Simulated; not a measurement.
Computed with DFT PBE, scalar-relativistic, plane waves, PAW. Settings: cutoff 420 eV, Γ-centred meshes spaced at most about 0.3 Å⁻¹, and about 0.25 Å⁻¹ or finer for metals (2π included), Gaussian smearing. No spin polarisation.

Each guess is relaxed in cell and atoms at zero pressure, on a coarse mesh first where it starts far from rest and then on a converged one. The steps can't lower the symmetry of the start, but it can rise. Energies are static (0 K, no zero-point motion).

Two unrelaxed guesses for La3Si2F:

Guess 1.

```xyz
6
Lattice="4.2476 0.0000 0.0000 -2.1238 3.6785 0.0000 0.0000 0.0000 7.4045" Properties=species:S:1:pos:R:3 pbc="T T T"
La    2.1238    1.2262    2.6133
La    0.0000    2.4524    4.7912
La    0.0000    0.0000    3.7022
Si    2.1238    1.2262    5.1108
Si    0.0000    2.4524    2.2937
F     0.0000    0.0000    0.0000
```

Guess 2.

```xyz
6
Lattice="2.6648 -5.6378 0.0000 2.6648 5.6378 0.0000 0.0000 0.0000 4.1966" Properties=species:S:1:pos:R:3 pbc="T T T"
La    2.6648    3.9985    2.0983
La    2.6648   -3.9985    2.0983
La    2.6648    0.0000    0.0000
Si    2.6648   -1.7474    2.0983
Si    2.6648    1.7474    2.0983
F     0.0000    0.0000    0.0000
```

Question: Where do they end, and which end is lower?

Answer: Guess 1 ends lower, by 0.30 eV/atom. Guess 1: P-3m1 at 19.3 Å³/atom → P-3m1 at 26.4 Å³/atom; Guess 2: Cmmm at 21.0 Å³/atom → Cmmm at 29.1 Å³/atom. Counting La or Si atoms around F (for each partner element, those within 1.25 times its shortest distance or 1.15 times the sum of covalent radii, where it is the nearest in units of that sum or under 1.3), the end of guess 1 and the end of guess 2 both have F 6. End of guess 1. Conventional cell: a = 4.336 Å, c = 9.743 Å. La on a site of symmetry 3m has 3 F at 2.89 Å and 3 Si at 2.96 Å; Si is surrounded by 6 La at 2.96–3.12 Å; F has 6 La at 2.89 Å; 1 more site not described. End of guess 2. Conventional cell: a = 5.949 Å, b = 13.672 Å, c = 4.291 Å. La on a site of symmetry m2m has 2 F at 2.85 Å and 3 Si at 2.89–2.98 Å; Si is surrounded by 5 La at 2.89–2.99 Å; F is surrounded by 6 La at 2.85–2.97 Å; 1 more site not described.

Ends held by symmetry can be saddle points.
